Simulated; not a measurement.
The elements of this relaxed trial crystal are hidden behind letters.

```
lattice vectors (Å)
   4.8125    0.0000    0.0000
   0.0000    4.8125    0.0000
   0.0000    0.0000    3.2920
fractional positions
X 0.0000 0.0000 0.0000
X 0.5000 0.5000 0.5000
Z 0.6927 0.3073 0.0000
Z 0.1927 0.1927 0.5000
Z 0.3073 0.6927 0.0000
Z 0.8073 0.8073 0.5000
```

The calculation used an electronic-structure code, DFT PBE, scalar-relativistic, plane waves, PAW. Plane waves to 420 eV, a 6×6×8 mesh through Γ for the 6-atom cell and 0.02 eV Gaussian smearing; collinear spin.

| Item | Value |
| --- | --- |
| Space group | P4_2/mnm (No. 136) |
| Conventional cell | a = 4.812 Å, c = 3.292 Å |
| Volume per atom | 12.71 Å³ |
| Density | 3.87 g/cm³ |
| Energy over the elements | −2.447 eV/atom |
| Gap on the 6×6×8 mesh of the 6-atom cell | 1.30 eV |
| Net moment per atom | 0.00 μB |

Energies are uncorrected and count from the elements' standard states at the same level.

Task: X is a d-block element of period 4 and Z is a p-block element of period 2. Which elements are they?

Result: X = V, Z = F, so the formula is VF2, here in the rutile type. Density times volume gives a mean mass of 3.87 × 12.71/1.6605 = 29.6 u per atom, and this set has 29.6 u. Among the elements that the hints allow, noble gases aside, only these give it. V has 6 F at 2.09–2.10 Å; around F lie 3 V at 2.09–2.10 Å.

Kohn–Sham gaps at this level usually fall short of measured ones. No Hubbard U is applied to the 3d shell of V. The magnetic state reached may not be the lowest. Symmetry constrained the relaxation, so the result can be a saddle point.

Wall-clock times with 6 atoms in the input, where recorded: PBE single point, 20 s; PBE cell relaxation (2 runs), 90 to 97 s each. They ran on one thread of Arm Neoverse V2. Launch command: `dft run input.yaml --threads 1 --pin off --max-ram 2560MiB --backend cpu --events-out ev --progress --plain --runs-dir out`. This isn't a like-for-like benchmark. The hosts were shared, so the times are rough. The program was a development build.
